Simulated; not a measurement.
The calculation used DFT PBE, scalar-relativistic, plane waves, PAW. All cells share a 420 eV cutoff and Γ-centred k meshes spaced at most about 0.3 Å⁻¹ (about 0.25 or finer for metals, 2π included). No spin polarisation in the final relaxations.

Temperature and zero-point effects are left out. All come from trial cells, and lower structures may exist.

**Question.** Order these relaxed structures of GePt3 by energy, lowest first, with the energy over the lowest of them.
A.

```cif
data_structure
_symmetry_space_group_name_H-M 'P-6m2'
_symmetry_Int_Tables_number 187
_cell_length_a 5.4463
_cell_length_b 5.4463
_cell_length_c 3.6359
_cell_angle_alpha 90.000
_cell_angle_beta 90.000
_cell_angle_gamma 120.000
_cell_volume 93.40
loop_
_atom_site_label
_atom_site_type_symbol
_atom_site_symmetry_multiplicity
_atom_site_Wyckoff_symbol
_atom_site_fract_x
_atom_site_fract_y
_atom_site_fract_z
_atom_site_occupancy
Ge1 Ge 1 a 0.00000 0.00000 0.00000 1
Pt1 Pt 3 k 0.17390 0.82610 0.50000 1
```

B.

```cif
data_structure
_symmetry_space_group_name_H-M 'P6/mmm'
_symmetry_Int_Tables_number 191
_cell_length_a 5.3811
_cell_length_b 5.3811
_cell_length_c 2.7211
_cell_angle_alpha 90.000
_cell_angle_beta 90.000
_cell_angle_gamma 120.000
_cell_volume 68.24
loop_
_atom_site_label
_atom_site_type_symbol
_atom_site_symmetry_multiplicity
_atom_site_Wyckoff_symbol
_atom_site_fract_x
_atom_site_fract_y
_atom_site_fract_z
_atom_site_occupancy
Ge1 Ge 1 b 0.00000 0.00000 0.50000 1
Pt1 Pt 3 g 0.50000 0.50000 0.50000 1
```

C.

```cif
data_structure
_symmetry_space_group_name_H-M 'P-6'
_symmetry_Int_Tables_number 174
_cell_length_a 5.3108
_cell_length_b 5.3108
_cell_length_c 3.6930
_cell_angle_alpha 90.000
_cell_angle_beta 90.000
_cell_angle_gamma 120.000
_cell_volume 90.21
loop_
_atom_site_label
_atom_site_type_symbol
_atom_site_symmetry_multiplicity
_atom_site_Wyckoff_symbol
_atom_site_fract_x
_atom_site_fract_y
_atom_site_fract_z
_atom_site_occupancy
Ge1 Ge 1 b 0.00000 0.00000 0.50000 1
Pt1 Pt 3 j 0.34732 0.23100 0.00000 1
```

D.

```cif
data_structure
_symmetry_space_group_name_H-M 'R-3m:H'
_symmetry_Int_Tables_number 166
_cell_length_a 4.2694
_cell_length_b 4.2694
_cell_length_c 12.2991
_cell_angle_alpha 90.000
_cell_angle_beta 90.000
_cell_angle_gamma 120.000
_cell_volume 194.15
loop_
_atom_site_label
_atom_site_type_symbol
_atom_site_symmetry_multiplicity
_atom_site_Wyckoff_symbol
_atom_site_fract_x
_atom_site_fract_y
_atom_site_fract_z
_atom_site_occupancy
Ge1 Ge 3 a 0.00000 0.00000 0.00000 1
Pt1 Pt 6 c 0.00000 0.00000 0.72890 1
Pt2 Pt 3 b 0.66667 0.33333 0.83333 1
```

**Answer.** D (0 meV/atom), B (85 meV/atom), C (209 meV/atom), A (235 meV/atom). Forms: D R-3m; B P6/mmm; C P-6; A P-6m2. Counting Pt atoms around Ge (those within 1.25 times the shortest such distance or 1.15 times the sum of covalent radii; a plus sign parts nearer from farther groups): D has Ge 6+6; B has Ge 6; C has Ge 6; A has Ge 6.

Spin–orbit coupling, which can matter for Pt, is left out. Cells relaxed within their symmetry can be saddle points. The P-6 cell of GePt3 came from shaking the P-6m2 one. Some candidate types were left out of the draw beforehand, so a known form may be missing.

Run times: 4 of the runs behind this (PBE cell relaxation; inputs of 4 atoms) took 45 to 63 s of wall time each, on 1 to 4 threads of AMD EPYC 7R43 (Zen 3) or Intel Xeon 6975P-C (Granite Rapids). Launch command of the longest: `dft run input.yaml --threads 4 --pin off --max-ram 8192MiB --backend cpu --events-out ev --progress --plain --runs-dir out`. The hosts were shared, so the times are rough. The program was a development build.
